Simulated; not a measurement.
## Calculated electric field gradients for Te₂W

The cell is a structure deposited in the COD whose atoms were relaxed with PBE, the cell held.

Space group Pmn2_1 (No. 31); a = 3.4960, b = 6.2820, c = 14.0700 Å.

```
site  Wyckoff  site symmetry       x       y       z
 Te1       2a            m..  0.5000  0.7033  0.9038
 Te3       2a            m..  0.0000  0.6463  0.6565
 Te5       2a            m..  0.5000  0.1506  0.6109
 Te7       2a            m..  0.0000  0.1969  0.8583
  W9       2a            m..  0.0000  0.4539  0.0152
 W11       2a            m..  0.5000  0.0987  0.9996
```

One atom of each set is listed.

Level of theory: DFT, LDA, plane waves and PAW, scalar-relativistic, 420 eV cutoff, Γ-centred 12×7×3 k-points, Fermi–Dirac smearing 0.05 eV.

V_zz is the principal component of the electric field gradient with the largest magnitude, η = (V_xx − V_yy)/V_zz and C_Q = eQV_zz/h.

Q: What field gradients does the calculation give at each kind of site?

A: 

| site | atoms | first shell | V_xx, V_yy, V_zz (10²¹ V/m²) | η | C_Q (MHz) |
| --- | --- | --- | --- | --- | --- |
| Te1 | 2 | 3 W at 2.82–2.83 Å | 0.27, 20.3, -20.6 | 0.97 | – |
| Te3 | 2 | 3 W at 2.72–2.73 Å | 0.040, 10.48, -10.52 | 0.99 | – |
| Te5 | 2 | 3 W at 2.82–2.83 Å | 0.33, 20.5, -20.9 | 0.97 | – |
| Te7 | 2 | 3 W at 2.72–2.73 Å | -0.93, -9.84, 10.77 | 0.83 | – |
| W9 | 2 | 6 Te at 2.72–2.83 Å, 2 W at 2.84 Å | 1.99, 14.33, -16.31 | 0.76 | – |
| W11 | 2 | 6 Te at 2.72–2.83 Å, 2 W at 2.84 Å | 1.99, 14.74, -16.74 | 0.76 | – |

Te, W have no stable isotope with a ground-state quadrupole moment in the table, so no C_Q is given.

The largest force is 0.6 eV/Å, so the atoms aren't at the calculated equilibrium and relaxing them would move these values. With no gap above 0.1 eV, as in a metal, the gradients converge slowly in k; expect changes of a tenth or more on a denser mesh. Without spin–orbit coupling the gradients at and beside Te and W can be off by some per cent, at some sites by more. Where η is near 1 the sign of V_zz means little.

The run took 53 s of wall time (3.4 min of CPU time) and 1.8 GiB at its peak, on 4 threads of Intel Xeon Platinum 8375C CPU @ 2.90GHz (Ice Lake) (x86_64; 16 cores open to the job, memory cap 8.0 GiB, no GPU), a shared host with a load of 0.3 a core.
